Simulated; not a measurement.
All numbers below come from an electronic-structure code, DFT PBE, scalar-relativistic, plane waves, PAW. All cells share a 420 eV cutoff and Γ-centred k meshes spaced at most about 0.3 Å⁻¹ (about 0.25 or finer for metals, 2π included). No spin polarisation.

Each guess is relaxed in cell and atoms at zero pressure, on a coarse mesh first where it starts far from rest and then on a converged one. The steps can't lower the symmetry of the start, but it can rise. Energies are static (0 K, no zero-point motion).

Two unrelaxed guesses for Ta2AlN2:

A.

Space group P4/mmm (No. 123). a = 3.437 Å, b = 3.437 Å, c = 6.774 Å, α = 90.00°, β = 90.00°, γ = 90.00°
| atom | site | symmetry | x | y | z |
| --- | --- | --- | --- | --- | --- |
| Ta | 2g | 4mm | 0.0000 | 0.0000 | 0.7153 |
| Al | 1d | 4/mmm | 0.5000 | 0.5000 | 0.5000 |
| N | 1b | 4/mmm | 0.0000 | 0.0000 | 0.5000 |
| N | 1c | 4/mmm | 0.5000 | 0.5000 | 0.0000 |

B.

Space group Cmmm (No. 65). a = 5.813 Å, b = 6.055 Å, c = 4.529 Å, α = 90.00°, β = 90.00°, γ = 90.00°
```
atom  site  symmetry       x       y       z
  Ta    2a       mmm  0.0000  0.0000  0.0000
  Ta    2b       mmm  0.5000  0.0000  0.0000
  Al    2c       mmm  0.5000  0.0000  0.5000
   N    4j       m2m  0.5000  0.2930  0.5000
```

Task: Where do they end, and which end is lower?

Result: A ends lower, by 1.37 eV/atom. A: P4/mmm at 16.0 Å³/atom → P4/mmm at 11.5 Å³/atom; B: Cmmm at 15.9 Å³/atom → Cmmm at 15.6 Å³/atom. Counting N atoms around Al and Ta (those within 1.25 times the shortest such distance or 1.15 times the sum of covalent radii; a plus sign parts nearer from farther groups; the shortest distance is added where it is long for a bond; a slash parts the counts of unlike sites), the end of A has Ta 1+4, Al 4 and the end of B has Ta 4/4+8 from 3.4 Å, Al 2. The end of B holds N–N pairs (shortest 1.22 Å); in the end of A the shortest N–N distance is 2.81 Å. End of A. Conventional cell: a = 2.806 Å, c = 7.288 Å. Around Ta lie 1 N at 2.16 Å, 4 N at 2.48 Å, 5 Ta at 2.81–2.96 Å and 4 Al at 2.93 Å; Al is surrounded by 4 N at 1.98 Å, 4 Al at 2.81 Å and 8 Ta at 2.93 Å; N on its first site has 4 Al at 1.98 Å and 2 Ta at 2.16 Å; 1 more site not described. End of B. Conventional cell: a = 5.380 Å, b = 5.497 Å, c = 5.277 Å. Ta on its first site is surrounded by 4 Ta at 2.69–2.75 Å and 4 N at 2.71 Å; around Al lie 2 N at 2.14 Å and 2 Ta at 2.64 Å; around N lie 1 N at 1.22 Å, 1 Al at 2.14 Å and 2 Ta at 2.71 Å; 1 more site not described.

Ends held by symmetry can be saddle points. Neither end is the lowest form computed: that has space group I4/mmm (No. 139) and lies 0.30 eV/atom below the better end. These runs have no spin–orbit coupling, which can matter for Ta. A magnetic state wasn't ruled out in cells without spin, among them P4/mmm, Cmmm. Some candidate types were left out of the draw beforehand, so a known form may be missing.
